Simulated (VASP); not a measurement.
# Cr (P6_3/mmc) in VASP: notebook, part 2 of 2

VASP 6.6.1. The steps go on from the part before.

## Step 3: Single point, revPBE

This run uses another cell than the first one, of 12.60 Å³/atom, 1.040 times its volume.

Input file INCAR:

```
SYSTEM = Cr
PREC     = Accurate       ! precision mode
ENCUT    = 520            ! plane-wave cutoff, eV
EDIFF    = 1E-7           ! SCF threshold, eV
ISMEAR   = -1             ! smearing method
SIGMA    = 0.1            ! smearing width, eV
LREAL    = .FALSE.        ! projectors in reciprocal space
LASPH    = .TRUE.         ! aspherical terms in the spheres
NELM     = 100            ! most SCF steps
ALGO     = Normal         ! electronic algorithm
ISIF     = 2              ! what is computed and relaxed
LWAVE    = .FALSE.        ! write WAVECAR
LCHARG   = .TRUE.         ! write CHGCAR
GGA      = RE             ! functional
LELF     = .TRUE.         ! ELF
LVHAR    = .TRUE.       
NBANDS   = 19             ! bands
```

Input file KPOINTS:

```
regular mesh
0
G
  16 16 8
  0 0 0
```

Input file POSCAR:

```
Cr
1.0
    2.5349637386      0.0000000000      0.0000000000
   -1.2674818693      2.1953429953      0.0000000000
    0.0000000000      0.0000000000      4.5277013025
Cr
2
Direct
    0.3333333333      0.6666666667      0.2500000000
    0.6666666667      0.3333333333      0.7500000000
```

Potentials or basis: VASP PAW PBE potentials, release 64 (Cr_pv).

Run with:

```bash
cat potpaw_PBE.64/Cr_pv/POTCAR > POTCAR
mpirun -np 1 vasp_std > vasp.out
```

OUTCAR:

```text
SYSTEM = Cr
   PREC = Accurate
   ENCUT = 520
   EDIFF = 1E-7
   ISMEAR = -1
   LREAL = .FALSE.
   LASPH = .TRUE.
   NELM = 100
   ISIF = 2
   GGA = RE

 ion  position               nearest neighbor table
   1  0.333  0.667  0.250-   2 2.70   2 2.70   2 2.70   2 2.70   2 2.70   2 2.70
   2  0.667  0.333  0.750-   1 2.70   1 2.70   1 2.70   1 2.70   1 2.70   1 2.70

  LATTYP: Found a hexagonal cell.
 ALAT       =     2.5349637386
 C/A-ratio  =     1.7861010134

  Lattice vectors:

 A1 = (   2.5349637386,   0.0000000000,   0.0000000000)
 A2 = (  -1.2674818693,   2.1953429953,   0.0000000000)
 A3 = (   0.0000000000,   0.0000000000,   4.5277013025)

Analysis of symmetry for initial positions (statically):
=====================================================================
 Subroutine PRICEL returns:
 Original cell was already a primitive cell.

 Routine SETGRP: Setting up the symmetry group for a
 hexagonal supercell.

 Subroutine GETGRP returns: Found 24 space group operations
 (whereof 12 operations were pure point group operations)
 out of a pool of 24 trial point group operations.

The static configuration has the point symmetry D_3d.
 The point group associated with its full space group is D_6h.

Analysis of symmetry for dynamics (positions and initial velocities):
=====================================================================
 Subroutine PRICEL returns:
 Original cell was already a primitive cell.

 Routine SETGRP: Setting up the symmetry group for a
 hexagonal supercell.

 Subroutine GETGRP returns: Found 24 space group operations
 (whereof 12 operations were pure point group operations)
 out of a pool of 24 trial point group operations.

The dynamic configuration has the point symmetry D_3d.
 The point group associated with its full space group is D_6h.

 Subroutine INISYM returns: Found 24 space group operations
 (whereof 12 operations are pure point group operations),
 and found     1 'primitive' translations

----------------------------------------------------------------------------------------

                                     Primitive cell

  volume of cell :      25.1972

  direct lattice vectors                    reciprocal lattice vectors
     2.534963739  0.000000000  0.000000000     0.394482960  0.227754843  0.000000000
    -1.267481869  2.195342995  0.000000000     0.000000000  0.455509687  0.000000000
     0.000000000  0.000000000  4.527701302     0.000000000  0.000000000  0.220862626

  length of vectors
     2.534963739  2.534963739  4.527701302     0.455509687  0.455509687  0.220862626

  position of ions in fractional coordinates (direct lattice)
     0.333333333  0.666666667  0.250000000
     0.666666667  0.333333333  0.750000000

  ion indices of the primitive-cell ions
   primitive index   ion index
                 1           1
                 2           2

----------------------------------------------------------------------------------------

 KPOINTS: regular mesh

Automatic generation of k-mesh.
 Grid dimensions read from file:
 generate k-points for:   16   16    8

 Generating k-lattice:

  Cartesian coordinates                     Fractional coordinates (reciprocal lattice)
     0.024655185  0.014234678  0.000000000     0.062500000  0.000000000  0.000000000
     0.000000000  0.028469355  0.000000000     0.000000000  0.062500000  0.000000000
     0.000000000  0.000000000  0.027607828     0.000000000  0.000000000  0.125000000

  Length of vectors
     0.028469355  0.028469355  0.027607828

  Shift w.r.t. Gamma in fractional coordinates (k-lattice)
     0.000000000  0.000000000  0.000000000

 Subroutine IBZKPT returns following result:
 ===========================================

 Found    150 irreducible k-points:

 Following reciprocal coordinates:
            Coordinates               Weight
  0.000000  0.000000  0.000000      1.000000
  0.062500 -0.000000  0.000000      6.000000
  0.125000 -0.000000  0.000000      6.000000
  0.187500  0.000000  0.000000      6.000000
  0.250000 -0.000000  0.000000      6.000000
  0.312500 -0.000000  0.000000      6.000000
[... 16 lines left out ...]
  0.187500  0.187500  0.000000      6.000000
  0.250000  0.187500  0.000000     12.000000
 [... further k-points ...]
   k-points           NKPTS =    150   k-points in BZ     NKDIM =    150   number of bands    NBANDS=     19
   number of dos      NEDOS =    301   number of ions     NIONS =      2
   total plane-waves  NPLWV =  14400
   dimension x,y,z NGX =    20 NGY =   20 NGZ =   36
   dimension x,y,z NGXF=    40 NGYF=   40 NGZF=   72
   ions per type =               2
   NGX,Y,Z   is equivalent  to a cutoff of  13.12, 13.12, 13.22 a.u.
   NGXF,Y,Z  is equivalent  to a cutoff of  26.23, 26.23, 26.44 a.u.
 SYSTEM =  Cr
   PREC   = accura    normal or accurate (medium, high low for compatibility)
   ISTART =      0    job   : 0-new  1-cont  2-samecut
   ICHARG =      2    charge: 1-file 2-atom 10-const
   ISPIN  =      1    spin polarized calculation?
   LNONCOLLINEAR =      F non collinear calculations
   LSORBIT =      F    spin-orbit coupling
   LASPH  =      T    aspherical Exc in radial PAW
   ENCUT  =  520.0 eV  38.22 Ry    6.18 a.u.   4.71  4.71  8.42*2*pi/ulx,y,z
   NELM   =    100;   NELMIN=  2; NELMDL= -5     # of ELM steps
   EDIFF  = 0.1E-06   stopping-criterion for ELM
   LREAL  =      F    real-space projection
   EDIFFG = 0.1E-05   stopping-criterion for IOM
   NSW    =      0    number of steps for IOM
   IBRION =     -1    ionic relax: 0-MD 1-quasi-New 2-CG
   NFREE  =      0    steps in history (QN), initial steepest desc. (CG)
   ISIF   =      2    stress and relaxation
   ISYM   =      2    0-nonsym 1-usesym 2-fastsym
   POTIM  = 0.5000    time-step for ionic-motion
   TEBEG  =    0.0;   TEEND  =   0.0 temperature during run
   PSTRESS=    0.0 pullay stress
   NELECT =      24.0000    total number of electrons
   NUPDOWN=      -1.0000    fix difference up-down
   EMIN   =  10.00;   EMAX   =-10.00  energy-range for DOS
   EFERMI =   0.00;   METHOD = LEGACY
   ISMEAR =    -1;   SIGMA  =   0.10  broadening in eV -4-tet -1-fermi 0-gaus
   EFERMI_NEDOS =   21; number of points for ismear=-14 and -15
   IALGO  =     38    algorithm
   IMIX   =      4    mixing-type and parameters
     AMIX     =   0.40;   BMIX     =  1.00
     AMIX_MAG =   1.60;   BMIX_MAG =  1.00
  volume/ion in A,a.u.               =      12.60        85.02
  Fermi-wavevector in a.u.,A,eV,Ry     =   1.610749  3.043875 35.300495  2.594513
  Thomas-Fermi vector in A             =   2.706250
   LORBIT       =      0    0 simple, 1 ext, 2 COOP (PROOUT), +10 PAW based schemes
   GGA     = RE    functional components
   LHFCALC =     F    Hartree Fock is set to
   AEXX    =    0.0000 exact exchange contribution
   IVDW    =     0    specifies the selected vdW correction
   LEPSILON=     F    determine dielectric tensor
   LRPA    =     F    only Hartree local field effects (RPA)
 non-spin polarized calculation
  energy-cutoff  :      520.00
  volume of cell :       25.20
 maximum number of plane-waves:       690
 NGX is ok and might be reduce to    20
   NGX =  9   NGY =  9   NGZ = 17

 number of electron      23.9999986 magnetization

 Free energy of the ion-electron system (eV)
  ---------------------------------------------------
  ext. energy  EPLUGINS =         0.00000000
  ---------------------------------------------------
  free energy    TOTEN  =       -17.42988740 eV

  energy without entropy =      -17.31625112  energy(sigma->0) =      -17.37306926

 E-fermi :   9.7200     XC(G=0): -13.0689

 val. band max:        9.7177243434   @ k =   0.3750   0.0000   0.3750
 cond. band min:       9.7227066297   @ k =   0.3750   0.1250   0.1250
 fundamental gap:      0.0049822863
 Fermi energy:         9.7200475627

 k-point     1 :       0.0000    0.0000    0.0000
  band No.  band energies     occupation
      1     -33.5425      2.00000
      2     -32.9938      2.00000
      3     -32.8486      2.00000
      4     -32.8486      2.00000
      5     -32.7951      2.00000
      6     -32.7951      2.00000
[... 11 lines left out ...]
     18      11.7437      0.00000
     19      17.0472      0.00000

 k-point     2 :       0.0625   -0.0000    0.0000
  band No.  band energies     occupation
      1     -33.5338      2.00000
      2     -32.9947      2.00000
      3     -32.8755      2.00000
      4     -32.8560      2.00000
      5     -32.8225      2.00000
      6     -32.8001      2.00000
[... 476 lines left out ...]
 k-point    24 :       0.2500    0.1875    0.0000
  band No.  band energies     occupation
      1     -33.3756      2.00000
      2     -33.3429      2.00000
      3     -33.3002      2.00000
      4     -33.0749      2.00000
      5     -33.0514      2.00000
      6     -33.0101      2.00000
[... 11 lines left out ...]
     18      17.1539      0.00000
     19      17.1658      0.00000

 [... further k-points ...]
[... 5 lines left out ...]
  --------------------------------------------------------------------------------------
  -------------------------------------------------------------------------------------
  Total       -1.3698480     -1.3698480     -1.2219671      0.0000000     -0.0000000      0.0000000
  in kB      -87.1025855    -87.1025855    -77.6994971      0.0000000     -0.0000000      0.0000000
  external PRESSURE =     -83.9682227 kB  Pullay stress =       0.0000000 kB

 VOLUME and BASIS-vectors are now :
 -----------------------------------------------------------------------------
  energy-cutoff  :      520.00
  volume of cell :       25.20
      direct lattice vectors                 reciprocal lattice vectors
     2.534963739  0.000000000  0.000000000     0.394482960  0.227754843  0.000000000
    -1.267481869  2.195342995  0.000000000     0.000000000  0.455509687  0.000000000
     0.000000000  0.000000000  4.527701302     0.000000000  0.000000000  0.220862626

 POSITION                                       TOTAL-FORCE (eV/Angst)
 -----------------------------------------------------------------------------------
     -0.00000      1.46356      1.13193         0.000000     -0.000000      0.000000
      1.26748      0.73178      3.39578        -0.000000      0.000000      0.000000
 -----------------------------------------------------------------------------------
    total drift:                                0.000000     -0.000000      0.000000

  FREE ENERGIE OF THE ION-ELECTRON SYSTEM (eV)
  ---------------------------------------------------
  free  energy   TOTEN  =       -17.4298873980 eV

  energy  without entropy=      -17.3162511161  energy(sigma->0) =      -17.37306926
```

Run time: 43 s. Hardware: 1 thread of AMD EPYC 9R45 (Zen 5), shared host; peak memory 0.15 GiB.

Results:

```
Free energy            : -17.4299 eV
Pressure               : -8.4 GPa
Band gap on the k mesh : none (metal or under the smearing width)
```

Caveat: the PAW data sets were made with another functional, which shifts forces and pressure a little; the run has no spin polarisation. Spin polarisation is off, so any magnetic state and its effect on volume and gap are missing.
